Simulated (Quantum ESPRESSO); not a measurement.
Runs of Quantum ESPRESSO 7.5 on Ni2C. The cell holds a slab with vacuum, 6 atoms: a = 2.492 Å, b = 2.492 Å, c = 21.152 Å, α = 90.00°, β = 90.00°, γ = 120.00°. The cell was built by a generator and needn't be a form met in nature.

| level | potentials or basis | cutoff (eV) | form of the LDA correlation | gap on the mesh (eV) | moment (μB) | largest force (eV/Å) |
| --- | --- | --- | --- | --- | --- | --- |
| rev-vdW-DF2 | SSSP 1.3 efficiency PBE | 748 | - | none | 2.65 | 0.48 |
| PBE+D3(BJ) | SSSP 1.3 efficiency PBE | 748 | - | none | 2.75 | 0.46 |
| PBE | SSSP 1.3 efficiency PBE | 748 | - | none | 2.75 | 0.39 |
| LDA | PseudoDojo 0.4.1 SR LDA standard | 1333 | PW92 | none | (a) | (b) |
| optB86b-vdW | SSSP 1.3 efficiency PBE | 748 | - | none | 2.67 | 0.48 |

Alike in all rows: task single point; spin collinear, ferromagnetic start; cell as given; k mesh 10 × 10 × 1; smearing cold 0.15 eV.

Fill in the values left out.

(a) 2.51; (b) 0.74.

Caveats: the potentials were made for another functional, which shifts forces and pressure (some runs).

A k mesh can miss the band edges.

A gap of «none» marks a metal or a gap under the smearing width.

Not every run made on this cell is shown here.

Wall-clock times with 6 atoms in the input: LDA single point, 5.3 min; PBE+D3(BJ) single point, 8.8 min; optB86b-vdW single point, 15 min; PBE single point, 16 min; rev-vdW-DF2 single point, 28 min. They ran on one thread of various AMD EPYC and Intel Xeon processors. Each time covers all that its run computed. The hosts were shared, so the times are rough.
